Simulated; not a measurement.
Ba$_{2}$SrP$_{2}$ (P3m1) at 3 levels of theory

One geometry, relaxed with PBE; plane waves with PAW potentials, scalar-relativistic unless the row names spin-orbit coupling. No spin polarisation but for the spin–orbit row. Gaps are the least over mesh and band path; pressure is positive in compression.

```yaml
crystal:
  lattice:
    - [5.10862, 0.00000, 0.00000]
    - [-2.55431, 4.42420, 0.00000]
    - [0.00000, 0.00000, 7.99161]
  atoms:
    - { symbol: Ba, position: [0.66667, 0.33333, 0.34802] }
    - { symbol: Ba, position: [0.00000, 0.00000, 0.99815] }
    - { symbol: Sr, position: [0.33333, 0.66667, 0.65533] }
    - { symbol: P, position: [0.33333, 0.66667, 0.23538] }
    - { symbol: P, position: [0.66667, 0.33333, 0.76312] }
```

| level | cutoff (eV) | k mesh | gap (eV) | pressure (GPa) |
| --- | --- | --- | --- | --- |
| PBE | 420 | 6×6×4 | 1.31 | 0.0 |

What comes out on the same cell with r2SCAN, PBE with spin-orbit coupling?

```tsv
level	cutoff (eV)	k mesh	gap (eV)	pressure (GPa)
r2SCAN	500	6×6×4	1.54	0.0
PBE with spin-orbit coupling	420	6×6×4	1.25	0.0
```

Spin-orbit coupling matters for the bands of heavy elements and enters only rows that name it.

It was reached by relaxing an invented guess, and it needn't be the stable form of this composition.

Wall time of the runs with 5 atoms in the input, where recorded: PBE cell relaxation (2 runs), 6.8 to 16 s each; PBE single point, 41 s; r2SCAN single point, 63 s; PBE single point with spin-orbit coupling, 75 s. They ran on one thread of AMD EPYC 9R45 (Zen 5). This isn't a like-for-like benchmark. The hosts were shared, and the program was a development build.
